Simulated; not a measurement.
A single-point calculation of BAs, h-MgO type (no longer in that coordination) with the program, at the level r2SCAN. The cell was relaxed with r2SCAN and then strained (xy shear, engineering strain (angle) +3.6 %), with the atoms relaxed again with r2SCAN; k points keep the names of the unstrained zone.

The input:
```yaml
crystal:
  lattice:
    - [3.3658576581, 0.0605854378, 0.0]
    - [-1.6304603008, 2.8846255185, 0.0]
    - [0.0, 0.0, 8.744594272]
  atoms:
    - { symbol: B, position: [0.3494827748, 0.6685046734, 0.25] }
    - { symbol: B, position: [0.6505172252, 0.3314953266, 0.75] }
    - { symbol: As, position: [0.6880238575, 0.3348875923, 0.25] }
    - { symbol: As, position: [0.3119761425, 0.6651124077, 0.75] }
kpoints:
  mp_grid: { grid: [12, 12, 4] }
  band_path:
    path:
      - [0.0, 0.0, 0.0]
      - [0.5, 0.0, 0.0]
      - [0.3333333333, 0.3333333333, 0.0]
      - [0.0, 0.0, 0.5]
      - [0.5, 0.0, 0.5]
      - [0.3333333333, 0.3333333333, 0.5]
      - [0.3666666667, 0.2666666667, 0.0]
      - [0.338542, 0.390625, 0.0]
      - [0.335938, 0.351562, 0.423177]
    npoints: 1
hamiltonian:
  xc: r2scan
scf:
  occupations: { method: fixed }
  n_extra_bands: 5
output:
  forces: true
  stress: true
  eigenvalues: true
```

Command: `dft run input.yaml --threads 4 --pin off --max-ram 3686MiB --backend cpu --events-out ev --progress --plain --runs-dir out`.

Problem. It took 16 s on 4 threads of Arm Neoverse V1, on a shared host, load about 0.7 per core. What peak of host memory did it reach?

Solution. About 0.83 GiB.

The output, standing remarks left out:
```
Functional definition: r2SCAN
Crystal: 4 atoms, lattice volume = 85.767 Å³
Basis set: ecut = 500 eV, 2161 PW (Γ)
Bands: 23, of which v1, the nominal top of the filled ones, is band 18 counted from 1 (17 counted from 0)
Symmetry: 4 space group operations
Space group: P21/m (ITA 11)
k-points: 222 of 576
SCF iter   1: HF=-10040.995556 eV  Δρ=5.18e-3  dr2=2.86e-2
preconditioner: auto → Resta (q_TF=auto, 2.361 Å⁻¹)  ε∞=3.2  [insulator: Δε(μ)=0.984 eV  ℏωp=16.0 eV]
SCF iter   2: HF=-10041.029922 eV  Δρ=2.38e-3  dr2=3.75e-3
SCF iter   3: HF=-10041.029761 eV  Δρ=1.08e-3  dr2=7.49e-4
SCF iter   4: HF=-10041.029887 eV  Δρ=2.20e-4  dr2=7.16e-5
SCF iter   5: HF=-10041.029912 eV  Δρ=5.94e-5  dr2=6.01e-6
SCF iter   6: HF=-10041.029915 eV  Δρ=1.25e-5  dr2=8.97e-8
SCF 1 converged in 6 iterations: F = -10041.029915 eV  dr2 = 8.97e-8
SCF converged after 6 iterations
Free energy (F): -10041.029915 eV
Fermi energy:    4.868520 eV
--- Forces (eV/Å), atoms counted from 1 ---
  atom   1  B       0.00186    -0.00012      0.00000
  atom   2  B     -0.00186      0.00012      0.00000
  atom   3  As      0.00323      0.00013      0.00000
  atom   4  As    -0.00323    -0.00013      0.00000
--- Stress (GPa, compression-positive) ---
        0.016941      -4.063585       0.000000
       -4.063584       0.163349       0.000000
        0.000000       0.000000      -0.032372
  P = ⅓ Tr σ = 0.0493 GPa (0.493 kbar)
--- Band table (eV; the first three rows and the last of 222) ---
  k-point 0: bands = […, 0.1263, 1.3173, 3.0890, 3.1241, 3.4795, 3.5126, 8.4247, 8.9512, 9.1771, 9.9610, …]
  k-point 1: bands = […, 0.2723, 1.1051, 3.0941, 3.1189, 3.4843, 3.5078, 8.8447, 8.9711, 9.2427, 9.9735, …]
  k-point 2: bands = […, 0.6573, 0.6573, 3.1065, 3.1065, 3.4960, 3.4960, 9.0118, 9.0118, 9.9977, 9.9977, …]
  k-point 221: bands = […, -3.8234, -3.8234, 0.8207, 0.8207, 3.8728, 3.8728, 6.5134, 6.5134, 7.2852, 7.2852, …]
```

The rows of the band table are 0: (0, 0, 0) = Γ, 1: (0, 0, 1/4), 2: (0, 0, -1/2) = A, 221: (-1/2, -1/2, -1/2) = L.

bands.tsv, columns around the gap (it counts bands from 0):
```tsv
# k_distance	band_13	band_14	band_15	band_16	band_17	band_18	band_19	band_20	band_21
# fermi_ev = 4.868520
# [0, 0, 0] at k_distance = 0.000000
# [0.5, 0, 0] at k_distance = 1.061351
# [0.3333333333, 0.3333333333, 0] at k_distance = 1.693528
# [0, 0, 0.5] at k_distance = 2.970643
# [0.5, 0, 0.5] at k_distance = 4.031994
# [0.3333333333, 0.3333333333, 0.5] at k_distance = 4.664171
# [0.3666666667, 0.2666666667, 0] at k_distance = 5.045031
# [0.338542, 0.390625, 0] at k_distance = 5.289619
# [0.335938, 0.351562, 0.423177] at k_distance = 5.605886
# levels_relative_to = fermi_ev
0.000	-3.551	-1.780	-1.744	-1.389	-1.356	3.556	4.083	4.309	5.093
1.061	-8.738	-3.523	-3.479	-1.654	-0.784	1.060	2.199	3.210	3.392
1.694	-8.417	-6.346	-6.260	-0.243	-0.171	1.124	1.206	5.743	7.041
2.971	-4.211	-1.762	-1.762	-1.372	-1.372	4.143	4.143	5.129	5.129
4.032	-8.766	-3.501	-3.501	-1.237	-1.237	1.525	1.525	3.299	3.299
4.664	-8.420	-6.304	-6.304	-0.047	-0.047	0.923	0.923	6.517	6.517
5.045	-8.404	-6.069	-5.986	-0.713	-0.093	0.969	1.620	5.992	6.949
5.290	-8.399	-6.187	-6.105	-0.627	0.065	0.937	1.597	5.885	6.354
5.606	-8.426	-6.308	-6.288	-0.087	-0.020	0.914	0.977	6.300	6.717
```
In order the rows are Γ, M, K, A, L, H, (0.367, 0.267, 0), (0.339, 0.391, 0), (0.336, 0.352, 0.423).

With r2SCAN the valence top lies at k = (0.339, 0.391, 0) and the conduction bottom at k = (0.336, 0.352, 0.423), 0.85 eV higher; the smallest vertical gap, at k = (0.339, 0.391, 0), is 0.87 eV. Edges are sought over the mesh and the listed points. The mean stress is close to zero (0.05 GPa).

The calculation is spin-unpolarised, and the structure need not be a phase that has been made.

The runs are scalar-relativistic, without spin-orbit coupling.
